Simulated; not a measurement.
CrSi2P4, MoSi2P4, WSi2P4: one prototype (MoSi2N4-type monolayer), with Cr, Mo, W on the same site. Each was relaxed with r2SCAN, and the gaps are read on those cells (d direct, i indirect). The cells were built from prototypes, so some may not be known phases; spin polarisation is off.

(1) Order them by the HSE06 gap, smallest first (an overlap counts as negative).
A. MoSi2P4
B. WSi2P4
C. CrSi2P4

(2) And by the lattice length a, shortest first.
A. CrSi2P4
B. MoSi2P4
C. WSi2P4

## Answers

(1) C (0.61 eV), B (0.79 eV), A (0.96 eV).

(2) A (3.414 Å), B (3.465 Å), C (3.469 Å).

No spin-orbit coupling is included; it can move band edges with weight on the heavy atoms by tenths of an eV.

The meshes of the hybrids are coarse, so their gaps aren't converged to the digits shown.

For some runs the program warns that the potential is rough where the density is thin, which bears on empty states near the vacuum.

Time and hardware: 18 timed runs behind this (inputs of 7 atoms) took 4.2 s to 3.3 min of wall time each (median 27 s), on 4 threads of AMD EPYC 9R45 (Zen 5) or Arm Neoverse V2. The hosts were shared, so the times are rough. The program was a development build.
